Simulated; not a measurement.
**NaH with Ba replacing Na — gradients around a point defect**

Defect: Ba replacing Na, cell charge +1, 54 atoms; a supercell of NaH (rock salt type, Fm-3m) built from a computed structure from the Materials Project (it need not be an observed phase), with the ions relaxed around the defect (PBE).

Space group Fm-3m (No. 225); a = 14.3185 Å.

```csv
site,Wyckoff,site symmetry,x,y,z
Ba,4a,m-3m,0.0000,0.0000,0.0000
Na2,48h,m.m2,0.1728,0.1728,0.0000
Na5,32f,.3m,0.3347,0.1653,0.1653
Na15,24e,4m.m,0.5000,0.5000,0.3355
H28,32f,.3m,0.1644,0.1644,0.1644
H30,24e,4m.m,0.5000,0.5000,0.1770
H32,48i,m.m2,0.5000,0.3337,0.3337
H41,4b,m-3m,0.5000,0.5000,0.5000
```

One atom of each set is listed; the run and its k-mesh use a cell of 54 atoms with edges of 10.12, 10.12, 10.12 Å.

All values are calculated (DFT, r2SCAN, plane waves and PAW, scalar-relativistic, 500 eV cutoff, Γ-centred 3×3×3 k-points, Fermi–Dirac smearing 0.01 eV, cell charge +1), not measured.

C_Q = eQV_zz/h, which is 24.18 MHz for Q = 1 b and V_zz = 10²¹ V/m²; η = (V_xx − V_yy)/V_zz.

Moments used: Q(137Ba) = 236.0 mb; Q(2H) = 2.858 mb; Q(23Na) = 104.0 mb.

Problem. What gradients do the nuclei at and around the defect feel?

Solution. The run is not spin-polarised.

```csv
site,atoms alike,distance (Å),V_zz (10²¹ V/m²),η,C_Q (MHz)
Ba,1,0.00,0.00,–,0
H30,6,2.53,0.16,0.00,0.011
Na2,12,3.50,0.52,0.08,1.31
H28,8,4.08,-0.025,0.00,-0.002
Na15,6,4.80,-0.24,0.00,-0.602
H32,12,5.34,0.022,0.07,0.002
Na5,8,5.85,0.012,0.00,0.031
H41,1,7.16,0.00,–,0
```

In the pure host every site is cubic and has no gradient, so all of these come from the defect and its images; values under about 0.05 can also be noise of the relaxation.

The impurity has 6 H at 2.53 Å.

The defect repeats with the cell of 54 atoms, so it feels its images. H32, Na5 and H41 lie about as near to a second image as to the first, so V_zz and η there (zeros too) aren't those beside a lone defect. The relaxation keeps the site symmetry m-3m of the start, so the impurity can't leave its site; a start off the site could end lower. A uniform background compensates the cell's charge. Without spin–orbit coupling (the program notes it for Ba) the gradients can shift by some per cent, and by up to a factor of two, as the program warns.

Run time: the run behind this (54 atoms in its input) took 2.3 min of wall time on one thread of Arm Neoverse V2. Command: `dft run input.yaml --threads 1 --pin off --max-ram 3072MiB --backend cpu --events-out ev --progress --plain --runs-dir out`. The machine was shared with other jobs. The program was a development build.
